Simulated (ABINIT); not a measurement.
A run of ABINIT 10.8.3 (patched build) is set up as follows.

Contents of run.abi:

```
# Pseudopotentials
pp_dirpath "./"
pseudos "B.GGA_PBE-JTH.xml, Pt.GGA_PBE-JTH.xml"

# Structure
structure "poscar:POSCAR"
natom 2

# Plane-wave basis
ecut 16.0
pawecutdg 32.0
pawxcdev 0

# k points
kptopt 1
ngkpt 12 12 12
nshiftk 1
shiftk 0.0 0.0 0.0

# Exchange and correlation
ixc 11

# Bands and occupations
nband 11
occopt 3
tsmear 0.05 eV

# SCF cycle
nstep 100
tolvrs 1.0e-9

# Output
iomode 3
prtwf 0
prtden 0
prteig 0
prtebands 0
```

The input POSCAR:

```
BPt
1.0
   -1.6113195500      1.6113195500      2.2516265200
    1.6113195500     -1.6113195500      2.2516265200
    1.6113195500      1.6113195500     -2.2516265200
B Pt
1 1
Direct
    0.5000000000      0.5000000000      0.0000000000  B
    0.0000000000      0.0000000000      0.0000000000  Pt
```

Potentials or basis: JTH PAW PBE v2.0.

Run with:

```console
$ abinit run.abi > log 2>&1
```

Question: Predict the band gap on the k mesh.

Answer: None (metal or under the smearing width).

Question: Estimate the pressure.

Answer: -0.2 GPa.

Stress tensor (GPa, compression positive):
```
-1.05  0.00  0.00
 0.00 -1.05  0.00
 0.00  0.00  1.56
```

Spin-orbit coupling is left out, which matters for the levels of Pt.

Run time: the PBE single point behind this (2 atoms in its input) needed 55 s of wall time on one thread of Arm Neoverse V1. The host was shared with other jobs.
